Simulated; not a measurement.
Computed with an electronic-structure code, not measured. Plane-wave DFT: an element X is put into a periodic supercell of the crystal below and the atoms relax. X is one of the candidates, and is told by the neutral defect's formation energy over the elements (uncorrected), its moments where the run had spin, and its relaxed neighbours, eight at most.

```
cell
1.0
     0.0000    3.4997    3.4997
     3.4997    0.0000    3.4997
     3.4997    3.4997    0.0000
Yb Ni
2 4
Direct
  0.7500 0.7500 0.7500
  0.5000 0.5000 0.5000
  0.1250 0.1250 0.1250
  0.6250 0.1250 0.1250
  0.1250 0.6250 0.1250
  0.1250 0.1250 0.6250
```

- host atoms in supercell: 24
- functional: PBEsol
- wave cutoff: 420 eV
- k mesh: 3, 3, 3
- k shift: 0, 0, 0 mesh steps
- gaussian smearing: 0.05 eV
- start displacement: 0.05 angstrom
- electrons started on: no chosen atoms
- candidate elements: Li, C, P, Se, Br, Pb
- found formation energy: 3.149 eV
- found largest move from host sites: 0.688 angstrom

```json
{"supercell vector": "A", "supercell times a (host cell vectors)": "-1", "supercell times b (host cell vectors)": "1", "supercell times c (host cell vectors)": "1"}
{"supercell vector": "B", "supercell times a (host cell vectors)": "-1", "supercell times b (host cell vectors)": "1", "supercell times c (host cell vectors)": "-1"}
{"supercell vector": "C", "supercell times a (host cell vectors)": "-1", "supercell times b (host cell vectors)": "-1", "supercell times c (host cell vectors)": "1"}
```

| change element | change kind | change place a (host cell vectors) | change place b (host cell vectors) | change place c (host cell vectors) |
| --- | --- | --- | --- | --- |
| X | interstitial | -1.7 | 0.4 | 0.4 |

```json
{"found neighbour element": "Ni", "found neighbour distance (angstrom)": "2.022"}
{"found neighbour element": "Ni", "found neighbour distance (angstrom)": "2.023"}
{"found neighbour element": "Yb", "found neighbour distance (angstrom)": "2.169"}
{"found neighbour element": "Yb", "found neighbour distance (angstrom)": "2.278"}
{"found neighbour element": "Ni", "found neighbour distance (angstrom)": "2.559"}
{"found neighbour element": "Ni", "found neighbour distance (angstrom)": "2.582"}
{"found neighbour element": "Ni", "found neighbour distance (angstrom)": "2.584"}
```

Task: Which element is X?

Result: Li.

Caveats: 4f shell without a U, which puts 4f levels too near the Fermi level; a metal with Cr, Mn, Fe, Co or Ni was run without spin, and may be magnetic; one random start near the defect, so other minima are possible; the supercell is small.

Wall time of the runs: PBEsol single point (24 atoms), 7.1 s; PBEsol cell relaxation (6 atoms), 9.8 s; PBEsol relaxation (25 atoms), 5 min. They ran on 8 threads of Intel Xeon Platinum 8375C (Ice Lake). Launch command: `dft run input.yaml --threads 8 --pin off --max-ram 14336MiB --backend cpu --events-out ev --progress --plain --runs-dir out`. The times give a sense of scale, and aren't a controlled comparison. The machines were shared, and the program was a development build.
